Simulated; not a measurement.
# SrTe: the crystal squeezed far

One table from this session's results is given with a row withheld; the runs are named, their logs left out.

Method: DFT LDA, with the methods named in each step.

1 further run of the same task is left out (it didn't finish). Runs told in other sessions of the task aren't counted.

**The starting structure**

It takes space group F-43m (No. 216, cubic). The conventional cell has a = 6.214 Å, b = 6.214 Å, c = 6.214 Å, α = 90.00°, β = 90.00°, γ = 90.00°. Sr (site symmetry -43m) is surrounded by 4 Te at 2.69 Å. Te (site symmetry -43m) is surrounded by 4 Sr at 2.69 Å.

As a file:

```cif
data_structure
_symmetry_space_group_name_H-M 'P 1'
_symmetry_Int_Tables_number 1
_cell_length_a 4.3943
_cell_length_b 4.3943
_cell_length_c 4.3943
_cell_angle_alpha 60.000
_cell_angle_beta 60.000
_cell_angle_gamma 60.000
_cell_volume 60.00
loop_
_atom_site_label
_atom_site_type_symbol
_atom_site_fract_x
_atom_site_fract_y
_atom_site_fract_z
_atom_site_occupancy
Sr1 Sr 0.00000 0.00000 0.00000 1
Te1 Te 0.25000 0.25000 0.25000 1
```

Whether this phase is the stable one at these pressures isn't tested.

Atoms are numbered in the order of the input: Sr1, Te2.

Set-up of the first run:

Contents of input.yaml:

```yaml
crystal:
  lattice:
    - [0.0, 3.107232506, 3.107232506]
    - [3.107232506, 0.0, 3.107232506]
    - [3.107232506, 3.107232506, 0.0]
  atoms:
    - { symbol: Sr, position: [0.0, 0.0, 0.0] }
    - { symbol: Te, position: [0.25, 0.25, 0.25] }
kpoints:
  mp_grid: { grid: [12, 12, 12] }
scf:
  occupations: { method: fermi_dirac, width: 0.1 }
hamiltonian:
  xc: lda
  pseudopotentials: { kind: paw }
output:
  forces: true
  stress: true
relax:
  f_tol: 0.005
  max_steps: 40
  cell: {}
```

Run with:

```sh
$ dft run input.yaml --threads 1 --pin off --max-ram 2048MiB --backend cpu --events-out ev --progress --plain --runs-dir out
```

Among the steps run: Cell relaxed at zero pressure, PAW; Volume scaled by 1, PAW; Volume scaled by 0.92, PAW; Volume scaled by 0.84, PAW; Volume scaled by 0.76, PAW; Volume scaled by 0.68, PAW; Volume scaled by 0.6, PAW; Volume scaled by 0.6, PAW (cutoff 600 eV); Volume scaled by 0.52, PAW; Volume scaled by 0.45, PAW; Volume scaled by 0.45, PAW (level accurate).

One of the session's tables, all rows but one given; the rest of the session is left out.

```
              method  volume over the first  volume (Å³/atom)  pressure (GPa)  gap on the k mesh (eV)
                 PAW                      1            48.007            0.01                    2.65
                 PAW                   0.92                 ?               ?                       ?
                 PAW                   0.84            40.326            6.22                    2.77
                 PAW                   0.76            36.485           11.93                    2.61
                 PAW                   0.68            32.645           20.81                    2.37
                 PAW                    0.6            28.804           35.02                    2.02
                 PAW                   0.52            24.964           58.70                    1.47
                 PAW                   0.45            21.603           93.62                    0.64
 PAW (cutoff 600 eV)                    0.6            28.804           35.02                    2.02
PAW (level accurate)                   0.45            21.603           93.72                    0.64
```

Estimate the missing values for PAW, 0.92.

**Answer.** volume (Å³/atom): 44.167; pressure (GPa): 2.49; gap on the k mesh (eV): 2.82. In the column «volume (Å³/atom)» it lies between PAW, 0.84 (40.326) and PAW, 1 (48.007).

Run times: 10 timed runs behind this (inputs of 2 atoms) needed 4.6 to 82 s of wall time each (median 7.1 s), on one thread of Intel Xeon Platinum 8488C (Sapphire Rapids). The hosts were shared, and the program was a development build.
